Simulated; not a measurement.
All numbers below come from an electronic-structure code, DFT PBE, scalar-relativistic, plane waves, PAW. All cells share a 420 eV cutoff and Γ-centred k meshes spaced at most about 0.3 Å⁻¹ (about 0.25 or finer for metals, 2π included). No spin polarisation.

All energies are static (0 K, no zero-point motion).

Compare these two cells of Mg3Te2O, each relaxed at this level.

A.

```xyz
6
Lattice="3.8729 0.0000 0.0000 -1.9364 3.3540 0.0000 0.0000 0.0000 9.5029" Properties=species:S:1:pos:R:3 pbc="T T T"
Mg    1.9364    1.1180    5.8633
Mg    0.0000    2.2360    3.6395
Mg    0.0000    0.0000    0.0000
Te    1.9364    1.1180    1.8062
Te    0.0000    2.2360    7.6967
O     0.0000    0.0000    4.7514
```

B.

```xyz
6
Lattice="-2.1014 6.5569 2.6673 2.1014 -6.5569 2.6673 2.1014 6.5569 -2.6673" Properties=species:S:1:pos:R:3 pbc="T T T"
Mg    0.0000    1.7274    0.9619
Mg    2.1014    4.8295   -1.7055
Mg    0.0000    6.5569    1.8822
Te    0.0000    8.6631    0.0473
Te    0.0000    4.4506    0.0473
O     0.0000    0.0000    5.3285
```

Question: Which would you expect to be lower, and how large is the difference?

Answer: B is lower, by 275 meV/atom. A has space group P-3m1 (No. 164), 20.6 Å³/atom and no gap on its mesh; B has space group Imm2 (No. 44), 24.5 Å³/atom and a gap of 0.51 eV. Counting O or Te atoms around Mg (for each partner element, those within 1.25 times its shortest distance or 1.15 times the sum of covalent radii, where it is the nearest in units of that sum or under 1.3; a plus sign parts groups by distance over the sum of covalent radii; a slash parts the counts of unlike sites), A has Mg 3+3/6 and B has Mg 4. The lower one is the more open, so pressure narrows the difference. In A, Mg on a site of symmetry 3m has 3 O at 2.50 Å, 3 Te at 2.89 Å and 3 Mg at 3.15 Å; around Te lie 6 Mg at 2.87–2.89 Å; around O lie 6 Mg at 2.50 Å; 1 more site not described. In B, around Mg on a site of symmetry m lie 1 O at 1.98 Å and 3 Te at 2.76–2.87 Å; Te is surrounded by 4 Mg at 2.76–2.87 Å; O has 2 Mg at 1.98 Å and 2 Mg at 2.24 Å; 1 more site not described. Both come from invented guesses. The lowest form computed isn't among them: it has space group Cmcm (No. 63), 22.9 Å³/atom and lies 136 meV/atom below the best shown.

Spin–orbit coupling, which can matter for Te, is left out. Kohn–Sham gaps at this level usually fall short of measured ones. The missing spin–orbit coupling can work the other way here. The zero gap of P-3m1 may come from the functional, which often closes small gaps. Cells relaxed within their symmetry can be saddle points. Some types were kept out of the candidates beforehand, so the set may lack a known form.
